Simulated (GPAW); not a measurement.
# GaAs in GPAW: convergence with plane-wave cutoff (eV)

Crystal: GaAs.

```
CELL_PARAMETERS angstrom
5.45633 0.00000 0.00000
0.00000 2.45426 2.07716
0.00000 -2.45426 2.07716
ATOMIC_POSITIONS crystal
Ga 0.00000 0.13801 0.13801
As 0.00000 0.69430 0.69430
```

The cell was built by a generator and needn't be a form met in nature.

* Program: GPAW 26.7.0
* Task: convergence study
* Functional: r2SCAN
* Potentials or basis: GPAW PAW data sets (gpaw-data 1.2.1)
* Cutoff: 200 eV
* Basis: pw
* k mesh: 4 × 6 × 6
* Occupations: fermi-dirac, width 0.05 eV
* Spin: no spin polarisation

These are the settings of the first run; the series varies plane-wave cutoff (eV), with any setting tied to it.

Hardware: 1 thread of Arm Neoverse V1, on a shared host.

**Question.** The values tried are 200, 250, 300, 350, 400, 500, 600, 800, 1000, loosest first. From which on does the largest force stay within 0.005 eV/Å of the tightest run that finished?

**Answer.** From 250 on.

| plane-wave cutoff (eV) | energy less the tightest run, at zero smearing (meV/atom) | pressure (GPa) | largest force (eV/Å) | SCF cycles | CPU time (s) | peak memory (GiB) |
| --- | --- | --- | --- | --- | --- | --- |
| 200 | 8.26 | 39.69 | 13.568 | 11 | 13 | 0.19 |
| 250 | 0.98 | 39.84 | 13.546 | 11 | 12 | 0.2 |
| 300 | 2.42 | 39.83 | 13.548 | 11 | 18 | 0.2 |
| 350 | 2.07 | 39.75 | 13.547 | 11 | 19 | 0.2 |
| 400 | 1.27 | 39.76 | 13.546 | 11 | 22 | 0.21 |
| 500 | 1.01 | 39.76 | 13.547 | 11 | 42 | 0.22 |
| 600 | 0.68 | 39.76 | 13.547 | 11 | 33 | 0.23 |
| 800 | 0.18 | 39.75 | 13.546 | 11 | 66 | 0.26 |
| 1000 | 0.00 | 39.75 | 13.546 | 11 | 88 | 0.29 |

Against the tightest run, the energy stays within 1 meV/atom from 600 on; the pressure stays within 0.1 GPa from 200 on. The tightest run that finished is the yardstick and may itself not be fully converged.

Caveat, for the tightest run too: the pressure on the cell as given is tens of GPa; the PAW data sets were made with another functional, which shifts forces and pressure a little.
